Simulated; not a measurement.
MoS2 (2H monolayer): a band-structure calculation (PBE). The cell was relaxed beforehand with r2SCAN.

Input (YAML):
```yaml
crystal:
  lattice:
    - [3.1838772673, 0.0, 0.0]
    - [-1.5919386337, 2.757318596, 0.0]
    - [0.0, 0.0, 30.5725179208]
  atoms:
    - { symbol: Mo, position: [0.3333333333, 0.6666666667, 0.2943820337] }
    - { symbol: S, position: [0.6666666667, 0.3333333333, 0.3451609902] }
    - { symbol: S, position: [0.6666666667, 0.3333333333, 0.2436030772] }
  periodic: [true, true, false]
kpoints:
  mp_grid: { grid: [12, 12, 1] }
  band_path:
    path:
      - [0, 0, 0]
      - [0.5, 0, 0]
      - [0.3333333333333, 0.3333333333333, 0]
      - [0, 0, 0]
    npoints: 10
hamiltonian:
  xc: pbe
scf:
  occupations: { method: fermi_dirac, width: 0.02 }
  n_extra_bands: 4
output:
  forces: true
  stress: true
  eigenvalues: true
```

Command: `dft run input.yaml --threads 4 --pin off --max-ram 7372MiB --backend cpu --events-out ev --progress --plain --runs-dir out`. Wall time 4.6 s on 4 threads of Arm Neoverse V2, with other jobs on the host, load about 0.7 per core; peak host memory 0.52 GiB.

Q: What will the output look like, and what does it show?

A: Output, abridged:
```
scf.n_extra_bands = 4 over 13 filled bands (N_el = 26.0): the run solves 17 bands
Pseudopotential: Mo, paw, valence charge 14, recommended cutoff 420 eV (normal)
Pseudopotential: S, paw, valence charge 6, recommended cutoff 420 eV (normal)
Functional definition: PBE
Crystal: 3 atoms, lattice volume = 268.395 Å³
Basis set: ecut = 420 eV, 5275 PW (Γ)
Symmetry: 12 space group operations
Space group: P-6m2 (ITA 187)
k-points: 19 of 144 (time reversal used)
preconditioner: auto → none  [insulator: Δε(μ)=1.585 eV  σ=0.020 eV  ℏωp=9.6 eV]
Free energy (F): -6762.813940 eV
Fermi energy:    -5.119102 eV
--- Per-component energies (eV) ---
  E_band       = -576.614055
  E_kinetic    = 655.522794
  E_local      = -45142.155714
  E_nonlocal   = 199.106798
  E_hartree    = 22134.437811
  E_xc         = -378.250956
  E_vxc        = -404.632541
  E_paw        = -4401.517205
  E_vpaw       = -153.323609
  E_ewald      = 20170.042490
--- Forces (eV/Å), atoms counted from 1 ---
  atom   1  Mo      0.00000      0.00000      0.00000
  atom   2  S       0.00000      0.00000      0.19786
  atom   3  S       0.00000      0.00000    -0.19786
--- 2D stress c σ (N/m, compression-positive) ---
        0.422417       0.000000       0.000000
        0.000000       0.422417       0.000000
        0.000000       0.000000       0.000000
  P = ½ c Tr σ = 0.4224 N/m
```
Iteration counts and the last digits belong to this one run.

Levels along the path, in eV from the valence top (v1 is the last filled band, c1 the first empty one):

| point | distance (1/Å) | v3 | v2 | v1 | c1 | c2 | c3 |
| --- | --- | --- | --- | --- | --- | --- | --- |
| Γ | 0.00 | -1.58 | -1.58 | 0.00 | 2.73 | 2.73 | 3.00 |
| · | 0.23 | -1.81 | -1.15 | -0.08 | 2.56 | 2.63 | 2.84 |
| · | 0.46 | -2.14 | -1.17 | -0.47 | 2.20 | 2.49 | 2.64 |
| · | 0.68 | -1.61 | -1.52 | -0.95 | 2.22 | 2.24 | 3.17 |
| · | 0.91 | -1.78 | -1.19 | -0.88 | 2.16 | 2.53 | 3.68 |
| M | 1.14 | -1.87 | -1.04 | -0.66 | 2.19 | 2.71 | 3.85 |
| · | 1.27 | -1.86 | -1.38 | -0.54 | 2.21 | 2.74 | 3.93 |
| · | 1.40 | -2.03 | -1.86 | -0.42 | 2.16 | 2.88 | 3.69 |
| · | 1.53 | -2.77 | -1.93 | -0.31 | 1.97 | 3.14 | 3.34 |
| · | 1.67 | -2.98 | -2.07 | -0.16 | 1.72 | 3.13 | 3.41 |
| K | 1.80 | -2.90 | -2.16 | -0.07 | 1.59 | 3.07 | 3.53 |
| · | 2.06 | -3.18 | -1.78 | -0.45 | 2.03 | 2.99 | 3.12 |
| · | 2.32 | -2.29 | -1.25 | -0.83 | 2.01 | 2.50 | 2.85 |
| · | 2.59 | -2.07 | -0.96 | -0.61 | 2.04 | 2.44 | 2.49 |
| · | 2.85 | -1.93 | -1.08 | -0.12 | 2.51 | 2.55 | 2.78 |
| Γ | 3.11 | -1.58 | -1.58 | 0.00 | 2.73 | 2.73 | 3.00 |

The PBE gap is indirect, 1.59 eV (Γ to K), below the direct gap of 1.66 eV at K. The gap is the least over the mesh and the extra points. The mean in-plane stress at these positions is +0.42 N/m, compression counted positive. The largest force is 0.20 eV/Å.

(Simulation; spin polarisation is off.)

The runs are scalar-relativistic, without spin-orbit coupling.
